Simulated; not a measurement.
# RbH (CsCl type): gap against strain (uniaxial along z, other directions held)

RbH (CsCl type), relaxed with r2SCAN in a PAW code, then strained (uniaxial along z, other directions held; changes of length per length, axes as in the cell below) with the atoms relaxed again within the symmetry that is left. It is cubic, Pm-3m (No. 221); a = 3.568 Å in the conventional setting, 22.72 Å³ an atom. Rb is surrounded by 8 H at 3.09 Å; H is surrounded by 8 Rb at 3.09 Å. Spin-unpolarised throughout. Whether this structure exists isn't addressed.

```yaml
crystal:
  lattice:
    - [3.56842, 0.00000, 0.00000]
    - [0.00000, 3.56842, 0.00000]
    - [0.00000, 0.00000, 3.56842]
  atoms:
    - { symbol: Rb, position: [0.00000, 0.00000, 0.00000] }
    - { symbol: H, position: [0.50000, 0.50000, 0.50000] }
```

Gaps are the least over each mesh (PBE 8×8×8, r2SCAN 8×8×8, HSE06 6×6×6 when unstrained) and the special points, which keep their unstrained names; stress is the change from the unstrained cell, compression positive.

```
strain (%)  gap, PBE (eV)  gap, r2SCAN (eV)  gap, HSE06 (eV)  edges, HSE06  stress along the strain, r2SCAN (GPa)  energy rise, r2SCAN (meV/atom)
     -0.34          2.370             2.943            3.319         R → X                                  +0.17                             0.1
       0.0          2.370             2.942            3.317         R → X                                   0.00                             0.0
     +1.65          2.294             2.863            3.236         R → X                                  -0.79                             0.9
```

Task: Estimate the row for a strain of -5.73 %.

Result:
```
strain (%)  gap, PBE (eV)  gap, r2SCAN (eV)  gap, HSE06 (eV)  edges, HSE06  stress along the strain, r2SCAN (GPa)  energy rise, r2SCAN (meV/atom)
     -5.73          2.366             2.953            3.333         R → X                                  +3.33                            13.0
```

Between zero and the nearest strains the slope of the HSE06 gap against strain is -0.004 eV per percent for negative and -0.049 for positive strain.

The meshes of the hybrids are coarse, so their gaps aren't converged to the digits shown.

Run times: 15 timed runs behind this (inputs of 2 atoms) needed 0.78 s to 2.5 min of wall time each (median 6.4 s), on 2 to 4 threads (processor not recorded). For example: PBE band structure, 1.4 s on 2 threads; PBE single point (3 runs), 0.78 to 6.4 s each on 4 threads; r2SCAN single point (4 runs), 2 to 14 s each on 2 to 4 threads; PBE relaxation, 5.8 s on 2 threads; r2SCAN relaxation, 6.1 s on 2 threads; HSE06 single point (4 runs), 14 s to 2.5 min each on 2 to 4 threads. Launch command of the longest: `dft run input.yaml --threads 4 --pin off --max-ram 3686MiB --backend cpu --events-out ev --progress --plain --runs-dir out`. The times give a sense of scale, and aren't a controlled comparison. The program was a development build.
